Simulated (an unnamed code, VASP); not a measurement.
# Two plane-wave programs on AlN

```
CELL_PARAMETERS angstrom
3.12143 0.00000 0.00000
-1.56072 2.70324 0.00000
0.00000 0.00000 17.50000
ATOMIC_POSITIONS crystal
Al 0.33333 0.66667 0.25714
N 0.66667 0.33333 0.25714
```

Alike in both runs: task single point; functional PBE; dispersion D3(BJ); k mesh 9 × 9 × 1; occupations gaussian, width 0.05 eV; no spin polarisation.

|  | VASP | unnamed code |
| --- | --- | --- |
| version | VASP 6.6.1 | unnamed code |
| potentials or method | VASP PAW PBE potentials, release 64 (Al, N) | scalar-relativistic, plane waves, PAW |
| plane-wave cutoff (eV) | 520 | 420 |
| valence electrons in the cell | 8 | 8 |

|  | VASP | unnamed code | unnamed code less VASP |
| --- | --- | --- | --- |
| gap on the k mesh at the Fermi level (eV) | 2.92 | 2.92 | 0.000 |
| least direct gap on the mesh (eV) | 3.63 | 3.63 | 0.000 |
